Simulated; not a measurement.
**Molecular dynamics of ThP (rocksalt structure)**

Method: PBE, scalar-relativistic; no spin polarisation; PAW, 420 eV, 2×2×2 k-mesh, Gaussian smearing of 0.05 eV; PAW files: the program's generated set soft_2.

The start was a prototype's sites filled with these elements; the Crystallography Open Database holds the compound in this structure.

A 3×2×2 supercell of the relaxed crystal (24 atoms) starts from its ideal positions with Maxwell–Boltzmann velocities for 900 K; NVT with a Langevin thermostat, time step 2.0 fs.

```yaml
crystal:
  lattice:
    - [0.0, 8.7867774675, 8.7867774675]
    - [5.857851645, 0.0, 5.857851645]
    - [5.857851645, 5.857851645, 0.0]
  atoms:
    - { symbol: Th, position: [0.1666666667, 0.25, 0.25] }
    - { symbol: P, position: [0.0, 0.0, 0.0] }
    - { symbol: Th, position: [0.1666666667, 0.25, 0.75] }
    - { symbol: P, position: [0.0, 0.0, 0.5] }
    - { symbol: Th, position: [0.1666666667, 0.75, 0.25] }
    - { symbol: P, position: [0.0, 0.5, 0.0] }
    - { symbol: Th, position: [0.1666666667, 0.75, 0.75] }
    - { symbol: P, position: [0.0, 0.5, 0.5] }
    - { symbol: Th, position: [0.5, 0.25, 0.25] }
    - { symbol: P, position: [0.3333333333, 0.0, 0.0] }
    - { symbol: Th, position: [0.5, 0.25, 0.75] }
    - { symbol: P, position: [0.3333333333, 0.0, 0.5] }
    - { symbol: Th, position: [0.5, 0.75, 0.25] }
    - { symbol: P, position: [0.3333333333, 0.5, 0.0] }
    - { symbol: Th, position: [0.5, 0.75, 0.75] }
    - { symbol: P, position: [0.3333333333, 0.5, 0.5] }
    - { symbol: Th, position: [0.8333333333, 0.25, 0.25] }
    - { symbol: P, position: [0.6666666667, 0.0, 0.0] }
    - { symbol: Th, position: [0.8333333333, 0.25, 0.75] }
    - { symbol: P, position: [0.6666666667, 0.0, 0.5] }
    - { symbol: Th, position: [0.8333333333, 0.75, 0.25] }
    - { symbol: P, position: [0.6666666667, 0.5, 0.0] }
    - { symbol: Th, position: [0.8333333333, 0.75, 0.75] }
    - { symbol: P, position: [0.6666666667, 0.5, 0.5] }
basis:
  ecutwfc: 420
  ecutrho_ratio: 4
kpoints:
  mp_grid: { grid: [2, 2, 2] }
hamiltonian:
  xc: pbe
scf:
  occupations: { method: gaussian, width: 0.05 }
output:
  forces: true
  stress: true
  eigenvalues: true
md:
  timestep: 2.0
  n_steps: 40
  ensemble: nvt_langevin
  temperature: 900
  initial_velocities: maxwell_boltzmann
  seed: 314398
```

Launched as:
```sh
dft run input.yaml --threads 8 --pin off --max-ram 12288MiB --backend cpu --events-out ev --progress --plain --runs-dir out
```

Q: How do temperature, potential energy and pressure develop over the first steps?

A: Kinetic energy flows into the lattice: the temperature goes from 862 K to a minimum of 409 K at 42 fs and stands at 670 K after 80 fs, with the potential energy 78 meV/atom over the start. Starting from the bottom of their wells, the modes swing together and trade kinetic for potential energy, and the thermostat adds or takes energy besides: kinetic plus potential energy has changed by 53 meV/atom at the last step. On so few atoms its random kicks make the temperature jump from step to step. The run is far too short for thermal averages. The temperature counts 3N degrees of freedom, and the pressure holds the kinetic part.

```
t (fs)  T (K)  E_pot − E_pot(0) (meV/atom)  P (GPa)  rms shift (Å)
   0.0    862                          0.0     0.38          0.000
   2.0    809                          0.5     0.36          0.011
   4.0    772                          1.7     0.36          0.021
   6.0    758                          3.7     0.38          0.030
   8.0    746                          6.4     0.42          0.039
  10.0    675                          9.5     0.44          0.048
  12.0    631                         12.9     0.47          0.056
  14.0    619                         16.6     0.53          0.064
  16.0    648                         20.4     0.61          0.071
  18.0    591                         24.3     0.64          0.078
  20.0    592                         28.3     0.71          0.084
  22.0    554                         32.4     0.76          0.090
  24.0    551                         36.3     0.83          0.096
  26.0    562                         40.1     0.90          0.101
  28.0    580                         44.1     0.98          0.106
  30.0    546                         47.8     1.03          0.111
  32.0    529                         51.2     1.08          0.115
  34.0    480                         54.5     1.11          0.120
  36.0    526                         57.8     1.20          0.124
  38.0    442                         61.0     1.21          0.128
  40.0    434                         63.7     1.25          0.132
  42.0    409                         66.0     1.28          0.135
  44.0    423                         67.7     1.31          0.137
  46.0    468                         68.7     1.35          0.139
  48.0    465                         69.2     1.35          0.141
  50.0    487                         69.7     1.36          0.143
  52.0    537                         70.0     1.38          0.144
  54.0    557                         70.3     1.38          0.146
  56.0    565                         70.6     1.38          0.147
  58.0    607                         70.8     1.39          0.149
  60.0    615                         71.1     1.38          0.150
  62.0    635                         71.6     1.38          0.152
  64.0    617                         72.4     1.36          0.154
  66.0    601                         73.0     1.34          0.155
  68.0    595                         73.2     1.33          0.156
  70.0    654                         73.4     1.35          0.157
  72.0    697                         73.8     1.36          0.158
  74.0    722                         74.5     1.38          0.159
  76.0    715                         75.4     1.37          0.161
  78.0    663                         76.3     1.35          0.162
  80.0    670                         77.6     1.37          0.163
```

Positions (Å) and forces (eV/Å) at t = 48.0 fs:

```xyz
24
Lattice="0.000 8.787 8.787 5.858 0.000 5.858 5.858 5.858 0.000" Properties=species:S:1:pos:R:3:forces:R:3 pbc="T T T"
Th    3.031    2.905    2.932   -0.588    0.148    0.309
P     0.140    0.124    0.043   -1.103   -1.036   -0.340
Th    5.933    5.706    2.937   -0.888    1.112   -0.061
P     2.836    3.018    0.083    0.809   -0.920   -0.566
Th    5.872    2.910    6.001    0.035    0.800   -0.733
P     2.901   -0.061    2.945    0.047    0.144    0.076
Th    8.755    5.779    5.792    0.220    0.971    0.601
P     5.868    2.883    2.961    0.389   -0.170    0.304
Th    2.838    5.979    5.765    0.391   -1.199    0.359
P     0.098    2.932    3.030   -0.408   -0.440   -0.850
Th    5.866    8.783    5.789    0.414    0.912    0.558
P     2.795    5.844    2.869    1.070    0.380    0.000
Th    5.853    5.800    8.788   -0.384    0.994   -0.063
P     3.072    2.876    5.848   -1.005    0.379    0.028
Th    8.814    8.985    8.732   -0.121   -1.101    0.280
P     5.731    6.025    5.790    0.619   -1.388    0.496
Th    2.949    8.841    8.898    0.372    0.115   -0.843
P    -0.018    5.933    5.939   -0.062   -0.425   -0.514
Th    5.857   11.700    8.840   -0.093    1.195   -0.099
P     2.992    8.705    5.841   -0.623    1.085    0.073
Th    5.727    8.805   11.677    1.189    0.110   -0.002
P     2.934    5.983    8.762   -0.077   -0.279   -0.073
Th    8.822   11.664   11.706   -0.369    0.102    0.164
P     5.864    8.968    8.623    0.166   -1.491    0.896
```

Run time: 5.4 min on 8 threads of Arm Neoverse V1 (shared host), peak memory 3.6 GiB.

Spin–orbit coupling, which matters for such heavy elements, is left out. The k-mesh is coarse, so small energy differences aren't converged.
